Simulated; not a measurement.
**4 guesses for Mg₂ZnTe₃ and where they end**

The calculation used an electronic-structure code, DFT PBE, scalar-relativistic, plane waves, PAW. All cells share a 420 eV cutoff and Γ-centred k meshes spaced at most about 0.3 Å⁻¹ (about 0.25 or finer for metals, 2π included). No spin polarisation in the final relaxations.

Each guess was relaxed in cell and atoms at zero pressure, within the symmetry of its start. These are static total energies at zero pressure. Coordination counts Te atoms around Mg and Zn (those within 1.25 times the shortest such distance or 1.15 times the sum of covalent radii). For orderings, «n of Z unlike» gives the unlike atoms among the Z nearest shared sites at the start, averaged over those sites.

```tsv
guess	made from	start group	V start (Å³/atom)	end group	V end (Å³/atom)	coordination at the end	gap on mesh (eV)	E over the lowest end (meV/atom)
1	Mg/Zn on nickel arsenide sites, 1.3 of 2 unlike	P6_3/mmc	25.4	?	?	?	?	?
2	Mg/Zn on wurtzite sites, 4.0 of 12 unlike	P6_3mc	25.4	P6_3mc	32.8	Mg 4, Zn 4	1.41	0
3	Mg/Zn on rock salt sites, 4.0 of 12 unlike	P-3m1	25.4	P-3m1	25.9	Mg 6, Zn 6	0	153
4	Mg/Zn on rock salt sites, 5.3 of 12 unlike	I4/mmm	25.4	I4/mmm	25.9	Mg 6, Zn 6	0	149
```

Guess 1 as it starts:

```xyz
12
Lattice="4.1607 0.0000 0.0000 -2.0804 3.6033 0.0000 0.0000 0.0000 20.3246" Properties=species:S:1:pos:R:3 pbc="T T T"
Mg    0.0000    0.0000   16.9372
Mg    0.0000    0.0000    3.3874
Mg    0.0000    0.0000   13.5497
Mg    0.0000    0.0000    6.7749
Zn    0.0000    0.0000   10.1623
Zn    0.0000    0.0000    0.0000
Te    0.0000    2.4022   15.2435
Te    0.0000    2.4022    1.6937
Te    0.0000    2.4022    8.4686
Te    2.0804    1.2011   18.6309
Te    2.0804    1.2011    5.0812
Te    2.0804    1.2011   11.8560
```

**Question.** Fill in the missing row: what does this guess relax into, and where does it rank?

**Answer.** It ends in Mg and Zn ordered on nickel arsenide sites, space group P6_3/mmc (No. 194), with a = 4.200 Å, c = 20.328 Å, 25.9 Å³/atom and a gap of 0.07 eV. It lies 136 meV/atom over the lowest end, above guess 2 and below guess 4. Counting Te atoms around Mg and Zn, this end has Mg 6, Zn 6 and the lowest (guess 2) has Mg 4, Zn 4.

```cif
data_structure
_symmetry_space_group_name_H-M 'P6_3/mmc'
_symmetry_Int_Tables_number 194
_cell_length_a 4.1997
_cell_length_b 4.1997
_cell_length_c 20.3284
_cell_angle_alpha 90.000
_cell_angle_beta 90.000
_cell_angle_gamma 120.000
_cell_volume 310.51
loop_
_atom_site_label
_atom_site_type_symbol
_atom_site_symmetry_multiplicity
_atom_site_Wyckoff_symbol
_atom_site_fract_x
_atom_site_fract_y
_atom_site_fract_z
_atom_site_occupancy
Mg1 Mg 4 e 0.00000 0.00000 0.83522 1
Zn1 Zn 2 a 0.00000 0.00000 0.50000 1
Te1 Te 2 d 0.33333 0.66667 0.75000 1
Te2 Te 4 f 0.33333 0.66667 0.07921 1
```

Formation energies are uncorrected and refer to the elements' standard structures at the same level.

**Question.** Is the lowest end bound against the elements?

**Answer.** Yes: its formation energy is −0.727 eV/atom. It lies below the elements, which doesn't yet make it stable against other compounds or structures.

The k mesh leaves some 4 meV/atom of noise in the energy of each metallic cell. These runs have no spin–orbit coupling, which can matter for Te. Kohn–Sham gaps at this level usually fall short of measured ones. The missing spin–orbit coupling can work the other way here. The reference form of Te is held partly by dispersion forces, which this level lacks. Cells relaxed within their symmetry can be saddle points. A lower structure may well exist outside this small set. Some structure types and database cells were kept out of the candidates from the start, so a known form may be missing.

Time and hardware: 4 of the runs behind this (PBE cell relaxation; inputs of 6 to 12 atoms) took 2.4 to 7.7 min of wall time each, on one thread of Intel Xeon Platinum 8259CL (Skylake/Cascade Lake). Launch command: `dft run input.yaml --threads 1 --pin off --max-ram 2560MiB --backend cpu --events-out ev --progress --plain --runs-dir out`. The hosts were shared, and the program was a development build.
